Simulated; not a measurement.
Computed with DFT PBE, scalar-relativistic, plane waves, PAW. Several structures of Sc2GeTe2 were relaxed, and the powder pattern of one of them was computed from 10° to 70° in 2θ (λ = 1.5406 Å; lines under 1 % are left out).

Cu Kα1 powder pattern (kinematic, no thermal factors).
```json
{"2θ (°)": "14.61", "relative intensity": "44"}
{"2θ (°)": "25.06", "relative intensity": "5"}
{"2θ (°)": "28.34", "relative intensity": "25"}
{"2θ (°)": "29.13", "relative intensity": "100"}
{"2θ (°)": "29.47", "relative intensity": "14"}
{"2θ (°)": "35.74", "relative intensity": "50"}
{"2θ (°)": "38.80", "relative intensity": "15"}
{"2θ (°)": "39.06", "relative intensity": "31"}
{"2θ (°)": "41.34", "relative intensity": "6"}
{"2θ (°)": "44.86", "relative intensity": "2"}
{"2θ (°)": "46.22", "relative intensity": "12"}
{"2θ (°)": "46.98", "relative intensity": "15"}
{"2θ (°)": "51.44", "relative intensity": "17"}
{"2θ (°)": "52.07", "relative intensity": "24"}
{"2θ (°)": "53.77", "relative intensity": "6"}
{"2θ (°)": "55.77", "relative intensity": "4"}
{"2θ (°)": "58.05", "relative intensity": "1"}
{"2θ (°)": "58.63", "relative intensity": "3"}
{"2θ (°)": "59.77", "relative intensity": "3"}
{"2θ (°)": "60.21", "relative intensity": "25"}
{"2θ (°)": "60.40", "relative intensity": "7"}
{"2θ (°)": "61.16", "relative intensity": "5"}
{"2θ (°)": "66.43", "relative intensity": "12"}
{"2θ (°)": "68.03", "relative intensity": "1"}
```

Question: Which structure gives it?
A.

Space group P-6m2 (No. 187). a = 4.144 Å, b = 4.144 Å, c = 12.967 Å, α = 90.00°, β = 90.00°, γ = 120.00°
```json
{"atom": "Sc", "site": "2g", "symmetry": "3m.", "x": "0.0000", "y": "0.0000", "z": "0.2084"}
{"atom": "Ge", "site": "1a", "symmetry": "-6m2", "x": "0.0000", "y": "0.0000", "z": "0.0000"}
{"atom": "Te", "site": "2h", "symmetry": "3m.", "x": "0.3333", "y": "0.6667", "z": "0.6785"}
```

B.

Space group I4/mmm (No. 139). a = 5.021 Å, b = 5.021 Å, c = 12.114 Å, α = 90.00°, β = 90.00°, γ = 90.00°
| atom | site | symmetry | x | y | z |
| --- | --- | --- | --- | --- | --- |
| Sc | 4e | 4mm | 0.5000 | 0.5000 | 0.1336 |
| Te | 4d | -4m2 | 0.0000 | 0.5000 | 0.2500 |
| Ge | 2a | 4/mmm | 0.0000 | 0.0000 | 0.0000 |

C.

Space group P4/mmm (No. 123). a = 5.042 Å, b = 5.042 Å, c = 8.305 Å, α = 90.00°, β = 90.00°, γ = 90.00°
| atom | site | symmetry | x | y | z |
| --- | --- | --- | --- | --- | --- |
| Sc | 2g | 4mm | 0.0000 | 0.0000 | 0.1856 |
| Ge | 1b | 4/mmm | 0.0000 | 0.0000 | 0.5000 |
| Te | 2f | mmm. | 0.0000 | 0.5000 | 0.0000 |

Answer: B. Its strongest line, at 2θ = 29.13°, has d = λ/(2 sin θ) = 3.063 Å and is the (1 1 2) reflection of the conventional I4/mmm cell with a = 5.021 Å, c = 12.114 Å. The others have their strongest lines at 25.7° (A); 10.6° (C).

The cells needn't be stable.
